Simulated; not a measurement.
Cu Kα1 powder pattern (kinematic, no thermal factors).
```csv
2θ (°),relative intensity
19.69,1
22.75,2
22.77,27
24.82,3
24.85,1
30.26,49
39.93,36
40.00,35
41.26,1
44.94,100
46.46,8
46.51,3
46.52,8
57.80,23
62.93,3
62.94,6
62.98,3
66.58,5
66.67,5
66.68,5
72.63,6
76.02,20
76.11,20
77.22,3
86.13,4
86.25,7
86.30,7
86.32,4
```

The pattern is computed from a structure relaxed with DFT PBE, scalar-relativistic, plane waves, PAW. No spin polarisation. Its elements are Cr, Mo, Si.

Task: Give the structure.

Result: CrSi₈Mo₃.
Space group Cmmm (No. 65). a = 4.512 Å, b = 7.804 Å, c = 9.009 Å, α = 90.00°, β = 90.00°, γ = 90.00°
| atom | site | symmetry | x | y | z |
| --- | --- | --- | --- | --- | --- |
| Cr | 2d | mmm | 0.0000 | 0.0000 | 0.5000 |
| Si | 4i | m2m | 0.5000 | 0.8341 | 0.0000 |
| Si | 8n | m.. | 0.5000 | 0.3366 | 0.2549 |
| Si | 4j | m2m | 0.5000 | 0.8349 | 0.5000 |
| Mo | 2a | mmm | 0.0000 | 0.0000 | 0.0000 |
| Mo | 4l | mm2 | 0.5000 | 0.0000 | 0.2522 |

A pattern alone doesn't exclude other cells with like lines; this is the one computed.

The structure comes from a generated guess; another structure or a mixture of phases may lie lower.

Wall times with 12 atoms in the input, where recorded: PBE single point, 88 s; PBE cell relaxation, 1.8 min. They ran on 4 threads of Intel Xeon at 2.5 GHz (Skylake/Cascade Lake). The times give a sense of scale, and aren't a controlled comparison. The hosts were shared, and the program was a development build.
